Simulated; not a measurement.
An input:

```yaml
crystal:
  lattice:
    - [2.5629259694, 0.0, 0.0]
    - [0.0, 2.5629259694, 0.0]
    - [0.0, 0.0, 2.5629259694]
  atoms:
    - { symbol: Mo, position: [0.0, 0.0, 0.0] }
hamiltonian:
  xc: lda
  pseudopotentials:
    kind: paw
    paw:
      Mo: "pseudopotentials/Mo.paw"
basis:
  ecutwfc: 420
  fft_grid_basis: typed
kpoints:
  mp_grid: { grid: [12, 12, 12], shift: [0, 0, 0] }
magnetization:
  spin_polarized: false
scf:
  occupations: { method: fermi_dirac, width: 0.1 }
relax:
  max_steps: 60
  f_tol: 0.01
  cell: {}
```

Terminal output

```
Warning: the record states the generating functional pbe (its physics header spells it `PBE`), which answers neither for hamiltonian.xc's functional nor for the lda family's — results may be inconsistent (PPs are generated against a specific XC)
Engine: dft, x86_64-unknown-linux-gnu
Pseudopotentials: kind: paw
Pseudopotential: Mo, paw, valence charge 14, recommended cutoff 420 eV (normal) 
Functional definition: SPW92
  exchange = slater_x
  correlation = pw_c
Crystal: 1 atoms, lattice volume = 16.835 Å³
Basis set: ecut = 420 eV, 341 PW (Γ)
Bands: 11, of which v1, the nominal top of the filled ones, is band 7 counted from 1 (6 counted from 0)
Symmetry: 48 space group operations
Space group: Pm-3m (ITA 221), of the structure as read, at distance tolerance 2.6e-5 Å
k-points: 84 of 1728
Non-local potential: Mo, projectors of the file, l = 0: 3, l = 1: 2, l = 2: 2, l = 3: 1
PAW form: soft (Blöchl's): semilocal exchange-correlation on the pseudo side does not see the compensation charge
PAW frozen core: Mo, regenerated for the run's functional, and the local potential with it (the file was generated under x = pbe(κ = 0.804, μ = 0.2195149727645171), c = pbe(β = 0.06672455060314922))
PAW one-centre angular grid: Mo, 590 points (default); XC on 64 Gauss nodes
Initial density: superposition of atomic densities (neutral atoms: chi_scale 0, normalization atom), corrected by the library's trained network
Initial wavefunctions: pseudopotential atomic-orbital guess
Functional: x = slater, c = lda
SCF iter   1: F=—  HF=-4841.693084 eV  |F-HF|=—  |Δ(HF+E_count)|=         —  Δρ=7.65e-3  dr2=3.23e-3  ethr=1.77e-3  ⟨swp⟩=5.0  Hψ=5466  notcnv=0
SCF iter   2: F=—  HF=-4841.692505 eV  |F-HF|=—  |Δ(HF+E_count)|=   5.78e-4  Δρ=4.31e-3  dr2=9.55e-4  ethr=2.30e-5  ⟨swp⟩=1.6  Hψ=1708  notcnv=0
SCF iter   3: F=—  HF=-4841.692443 eV  |F-HF|=—  |Δ(HF+E_count)|=   6.28e-5  Δρ=8.21e-4  dr2=1.12e-4  ethr=6.82e-6  ⟨swp⟩=1.0  Hψ=924  notcnv=0
SCF iter   4: F=—  HF=-4841.692401 eV  |F-HF|=—  |Δ(HF+E_count)|=   4.19e-5  Δρ=1.92e-4  dr2=2.58e-6  ethr=8.01e-7  ⟨swp⟩=2.8  Hψ=1484  notcnv=0
SCF iter   5: F=—  HF=-4841.692401 eV  |F-HF|=—  |Δ(HF+E_count)|=   4.51e-7  Δρ=7.69e-5  dr2=6.14e-7  ethr=1.85e-8  ⟨swp⟩=2.0  Hψ=1512  notcnv=0
SCF iter   6: F=-4841.692401 eV  HF=-4841.692401 eV  |F-HF|=4.52e-8  |Δ(HF+E_count)|=   2.46e-7  Δρ=2.22e-5  dr2=5.12e-8  ethr=7.14e-10  ⟨swp⟩=2.2  Hψ=3437  notcnv=0
SCF 1 converged in 6 iterations: F = -4841.692401 eV  dr2 = 5.12e-8
relax step   1: F+E_penalty+E_count = -4841.69240092 eV  Δ(F+E_penalty+E_count) = +0.000e0 eV  max|allowed force component| = 0.000e0 eV/Å  Δτ_max = 0.0000 Å  P = -1.274 GPa  Ω = 16.835 Å³  (6 SCF iters, dr2 threshold 1.00e-7 eV, accepted)
Crystal: 1 atoms, lattice volume = 16.644 Å³
Initial density: handed on by an earlier stage of this run
Initial wavefunctions: those handed on with the density
iter 1 solved again at ethr=1.95e-7 eV; its pass at ethr=3.10e-3 eV (dr2=2.73e-5 eV) is discarded
SCF iter   1: F=—  HF=-4841.692477 eV  |F-HF|=—  |Δ(HF+E_count)|=         —  Δρ=5.64e-4  dr2=1.83e-5  ethr=1.95e-7  ⟨swp⟩=3.0  Hψ=7050  notcnv=0
SCF iter   2: F=—  HF=-4841.692480 eV  |F-HF|=—  |Δ(HF+E_count)|=   3.24e-6  Δρ=2.43e-4  dr2=2.72e-6  ethr=1.30e-7  ⟨swp⟩=2.6  Hψ=1468  notcnv=0
SCF iter   3: F=—  HF=-4841.692482 eV  |F-HF|=—  |Δ(HF+E_count)|=   2.02e-6  Δρ=6.63e-5  dr2=3.02e-7  ethr=1.94e-8  ⟨swp⟩=1.3  Hψ=988  notcnv=0
SCF iter   4: F=-4841.692482 eV  HF=-4841.692482 eV  |F-HF|=1.28e-10  |Δ(HF+E_count)|=   6.46e-8  Δρ=4.37e-6  dr2=7.99e-10  ethr=7.14e-10  ⟨swp⟩=4.0  Hψ=2961  notcnv=0
SCF 2 converged in 4 iterations: F = -4841.692482 eV  dr2 = 7.99e-10
relax step   2: F+E_penalty+E_count = -4841.69248206 eV  Δ(F+E_penalty+E_count) = -8.114e-5 eV  max|allowed force component| = 0.000e0 eV/Å  Δτ_max = 0.0000 Å  P = +1.181 GPa  Ω = 16.644 Å³  energy of the carried Pulay correction = +1.307e-5 eV  (4 SCF iters, dr2 threshold 1.00e-7 eV, accepted)
Crystal: 1 atoms, lattice volume = 16.735 Å³
iter 1 solved again at ethr=4.43e-8 eV; its pass at ethr=3.10e-3 eV (dr2=6.20e-6 eV) is discarded
SCF iter   1: F=—  HF=-4841.692806 eV  |F-HF|=—  |Δ(HF+E_count)|=         —  Δρ=2.65e-4  dr2=4.03e-6  ethr=4.43e-8  ⟨swp⟩=3.0  Hψ=6833  notcnv=0
SCF iter   2: F=—  HF=-4841.692807 eV  |F-HF|=—  |Δ(HF+E_count)|=   7.83e-7  Δρ=1.15e-4  dr2=6.07e-7  ethr=2.88e-8  ⟨swp⟩=2.6  Hψ=1471  notcnv=0
SCF iter   3: F=-4841.692807 eV  HF=-4841.692807 eV  |F-HF|=2.46e-9  |Δ(HF+E_count)|=   4.65e-7  Δρ=3.09e-5  dr2=6.60e-8  ethr=7.14e-10  ⟨swp⟩=4.0  Hψ=2708  notcnv=0
SCF 3 converged in 3 iterations: F = -4841.692807 eV  dr2 = 6.60e-8
relax step   3: F+E_penalty+E_count = -4841.69280710 eV  Δ(F+E_penalty+E_count) = -3.250e-4 eV  max|allowed force component| = 0.000e0 eV/Å  Δτ_max = 0.0000 Å  P = -0.008 GPa  Ω = 16.735 Å³  energy of the carried Pulay correction = +6.803e-6 eV  (3 SCF iters, dr2 threshold 1.00e-7 eV, accepted)
Initial wavefunctions: pseudopotential atomic-orbital guess (no wavefunctions were taken with the density)
iter 1 solved again at ethr=6.68e-8 eV; its pass at ethr=3.10e-3 eV (dr2=9.35e-6 eV) is discarded
SCF iter   1: F=—  HF=-4841.692803 eV  |F-HF|=—  |Δ(HF+E_count)|=         —  Δρ=3.22e-5  dr2=6.71e-8  ethr=6.68e-8  ⟨swp⟩=3.3  Hψ=8093  notcnv=0
SCF iter   2: F=—  HF=-4841.692802 eV  |F-HF|=—  |Δ(HF+E_count)|=   9.79e-7  Δρ=1.34e-5  dr2=7.03e-9  ethr=4.79e-10  ⟨swp⟩=2.6  Hψ=1455  notcnv=0
SCF iter   3: F=—  HF=-4841.692802 eV  |F-HF|=—  |Δ(HF+E_count)|=   6.66e-9  Δρ=4.60e-6  dr2=9.93e-10  ethr=5.02e-11  ⟨swp⟩=1.1  Hψ=953  notcnv=0
SCF iter   4: F=-4841.692802 eV  HF=-4841.692802 eV  |F-HF|=9.09e-13  |Δ(HF+E_count)|=  7.02e-10  Δρ=1.49e-7  dr2=4.26e-13  ethr=1.00e-12  ⟨swp⟩=4.0  Hψ=4369  notcnv=0
SCF 4 converged in 4 iterations: F = -4841.692802 eV  dr2 = 4.26e-13
relax step   4: F+E_penalty+E_count = -4841.69280212 eV  Δ(F+E_penalty+E_count) = +4.983e-6 eV  max|allowed force component| = 0.000e0 eV/Å  Δτ_max = 0.0000 Å  P = -0.010 GPa  Ω = 16.735 Å³  stress off target by 9.82e-3 GPa  SCF on the basis re-selected at this cell (its energy is not comparable with the rows above)  (4 SCF iters)
basis re-selected at this cell: Δ(F+E_penalty+E_count) = +4.983e-6 eV, ΔP = -0.002 GPa vs the last step (what re-selecting the basis moved, of the pressure what is left beyond the Pulay correction that the steps carried, after the strain that the cell walked since its last selection, with what the two solves' SCF thresholds leave and, on support functions, any second-order correction that the steps lacked; it is no measure of the basis error at this ecutwfc). This SCF's stress stands 9.82e-3 GPa from its target on what of the cell is left free (relax.cell.stress_tol is 5.00e-2 GPa) and its largest allowed force component is 0.00e0 eV/Å (relax.f_tol is 1.00e-2 eV/Å): within both
SCF converged after 4 iterations
Free energy (F): -4841.692802 eV
Harris-Foulkes:  -4841.692802 eV  (|F-HF|=9.09e-13)
Internal energy: -4841.657500 eV  (E = F + TS)
E sigma→0 (E₀):  -4841.675151 eV
Entropy (-TS):   -0.035302 eV (-35.302 meV/atom)
Fermi energy:    19.012535 eV
--- Per-component energies (eV) ---
  E_band       = -79.518315
  E_kinetic    = 443.321875
  E_local      = -899.754569  (includes V_loc(G=0)·N_el)
  E_nonlocal   = 150.274145
  E_hartree    = 301.882948
  E_xc         = -182.210107
  E_vxc        = -228.395350  (∫ρ·V_xc dr)
  E_paw        = -3090.323026  (= ΣΔE_a)
  E_vpaw       = -148.730335  (= ΣTr[D̂ρ^β])
  E_aug_tail   = 0.000028  (compensation charges beyond the density's cutoff)
  E_ewald      = -1565.321611
  E_core_change = 0.472816  (= ΣΔE_core)
  E_smearing   = -0.035302  (= −TS)
  E_closure    = 0.000000  (closes the sum)
  Σ components = -4841.692802   (vs F -4841.692802, Δ=0.00e0)
--- Forces (eV/Å), atoms counted from 1 ---
  atom   1  Mo     0.00000000    -0.00000000     0.00000000
  max |Σ_I F_I| component: 7.81e-32 eV/Å
--- Stress (GPa, compression-positive) ---
       -0.009818      -0.000000       0.000000
       -0.000000      -0.009818       0.000000
        0.000000       0.000000      -0.009818
  P = ⅓ Tr σ = -0.0098 GPa (-0.098 kbar)
--- Relaxed structure (3 steps of the walk, 3 accepted, 1 SCFs on fresh bases) ---
  F+E_penalty+E_count = -4841.69280212 eV   max|allowed force component| = 0.000e0 eV/Å   (the final SCF, on the basis selected at the relaxed cell)
  cell:  # Å, volume = 16.7355 Å³
    - [2.557874112397133, -2.888894916580854e-34, -1.925929944387236e-34]
    - [-2.888894916580854e-34, 2.557874112397133, 0.0]
    - [-6.419766481290786e-35, 0.0, 2.557874112397133]
  atoms:
    - { symbol: Mo, position: [0.0, 0.0, 0.0] }
```

The run behind this needed 1.9 s on 2 threads (processor not recorded). The program was a development build.
